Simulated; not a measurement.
CuCl built on the zincblende prototype, relaxed with r2SCAN in a plane-wave code. It is cubic, F-43m (No. 216); conventional cell a = 5.358 Å, 19.22 Å³ an atom. Around Cu lie 4 Cl at 2.32 Å; around Cl lie 4 Cu at 2.32 Å.

The axes x, y and z are those of this cell:
```yaml
crystal:
  lattice:
    - [0.00000, 2.67876, 2.67876]
    - [2.67876, 0.00000, 2.67876]
    - [2.67876, 2.67876, 0.00000]
  atoms:
    - { symbol: Cu, position: [0.00000, 0.00000, 0.00000] }
    - { symbol: Cl, position: [0.25000, 0.25000, 0.25000] }
```

Unstrained: PBE gives a direct gap of 0.596 eV at Γ. The r2SCAN gap is direct at Γ: 0.970 eV. HSE06 gives a direct gap of 2.409 eV at Γ. Meshes: PBE 8×8×8, r2SCAN 8×8×8, HSE06 6×6×6. Strains are changes of length per length, and xy shears are angles. After each strain the atoms were relaxed again with r2SCAN in this cell and within any symmetry left, so distortions that break it or need a larger cell weren't tested; points keep the names that they have in the unstrained zone. No spin polarisation and no zero-point or thermal motion.

**Question.** Apply isotropic +0.5 % on every length. How far does the gap move, against the unstrained cell?

**Answer.** PBE: the gap goes from 0.596 to 0.567 eV (-0.029 eV). r2SCAN: the gap goes from 0.970 to 0.938 eV (-0.032 eV). HSE06: the gap goes from 2.409 to 2.390 eV (-0.019 eV). The r2SCAN energy rises by 0.8 meV an atom.

**Question.** Estimate what isotropic +3.0 % on every length does to the gap.

**Answer.** PBE: the gap goes from 0.596 to 0.440 eV (-0.156 eV). r2SCAN: the gap goes from 0.970 to 0.799 eV (-0.171 eV). HSE06: the gap goes from 2.409 to 2.309 eV (-0.100 eV). The r2SCAN energy rises by 24.6 meV an atom.

**Question.** Estimate what epitaxial -0.5 % in the xy plane, free normal strain +0.81 % does to the gap.

**Answer.** PBE: the gap goes from 0.596 to 0.594 eV (-0.002 eV); with r2SCAN the top three valence levels at Γ, degenerate before, become 2+1 from the top over 19 meV. r2SCAN: the gap goes from 0.970 to 0.969 eV (-0.002 eV). HSE06: the gap goes from 2.409 to 2.405 eV (-0.004 eV). The r2SCAN energy rises by 0.1 meV an atom.

**Question.** Estimate what epitaxial -3.0 % in the xy plane, free normal strain +4.94 % does to the gap.

**Answer.** PBE: the gap goes from 0.596 to 0.593 eV (-0.002 eV); with r2SCAN the top three valence levels at Γ, degenerate before, become 2+1 from the top over 130 meV. r2SCAN: the gap goes from 0.970 to 0.972 eV (+0.002 eV). HSE06: the gap goes from 2.409 to 2.395 eV (-0.014 eV). The r2SCAN energy rises by 3.2 meV an atom.

**Question.** Estimate what xy shear, engineering strain (angle) +3.0 % does to the gap.

**Answer.** PBE: the gap goes from 0.596 to 0.571 eV (-0.025 eV); with r2SCAN the top three valence levels at Γ, degenerate before, become 1+1+1 from the top over 65 meV. r2SCAN: the gap goes from 0.970 to 0.943 eV (-0.027 eV). HSE06: the gap goes from 2.409 to 2.380 eV (-0.029 eV). The r2SCAN energy rises by 0.7 meV an atom.

The meshes of the hybrids are coarse, so their gaps aren't converged to the digits shown.

The splittings at Γ are without spin-orbit coupling, which regroups them where it is of like size.

Wall times with 2 atoms in the input: PBE single point (6 runs), 0.74 to 1.9 s each; r2SCAN single point (6 runs), 1.4 to 3.6 s each; HSE06 single point (6 runs), 16 to 25 s each. They ran on 4 threads of Arm Neoverse V2. Launch command: `dft run input.yaml --threads 4 --pin off --max-ram 4608MiB --backend cpu --events-out ev --progress --plain --runs-dir out`. Each time covers all that its run computed. The hosts were shared, and the program was a development build.
